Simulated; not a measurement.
Structure: AlBSb2 as one 4-atom ordering (P-4m2) on the zincblende lattice, at its r2SCAN minimum. Space group P-4m2 (No. 115), tetragonal; a = 4.006 Å, c = 5.880 Å in the conventional setting, 23.60 Å³ an atom. Around B lie 4 Sb at 2.37 Å; around Sb lie 2 B at 2.37 Å and 2 Al at 2.61 Å; around Al lie 4 Sb at 2.61 Å.

The questions ask for values computed with an electronic-structure code on this geometry. Note: simulated data, non-magnetic, for a generated structure that need not be the stable one.

Given (6×6×4 mesh): The r2SCAN gap is direct at Γ: 0.13 eV.

Problem. Estimate the gap with PBE on 6×6×4.

Solution. With PBE the gap closes, the bands meeting at Γ.

Problem. How does the gap change from r2SCAN to PBE+SOC (6×6×4)?

Solution. The PBE+SOC gap is indirect, 0.11 eV (Γ to R), below the direct gap of 0.19 eV at Γ. Spin-orbit coupling itself accounts for +0.11 eV, but from so small a gap the bands have probably crossed and parted again, inverted. The gap differs by -0.02 eV from r2SCAN's.

Problem. Estimate the gap with HSE06 on 4×4×4.

Solution. The HSE06 gap is direct at Γ: 0.56 eV. The gap differs by +0.43 eV from r2SCAN's.

Only the levels marked +SOC include spin-orbit coupling.

The meshes of the hybrids are coarse, so their gaps aren't converged to the digits shown.

Run times: 6 timed runs behind this (inputs of 4 atoms) took 8 to 93 s of wall time each (median 26 s), on 2 threads (processor not recorded). Of these: PBE band structure, 8 s; r2SCAN single point, 10 s; PBE relaxation, 25 s; r2SCAN relaxation, 37 s; HSE06 single point, 93 s. The times give a sense of scale, and aren't a controlled comparison. The program was a development build.
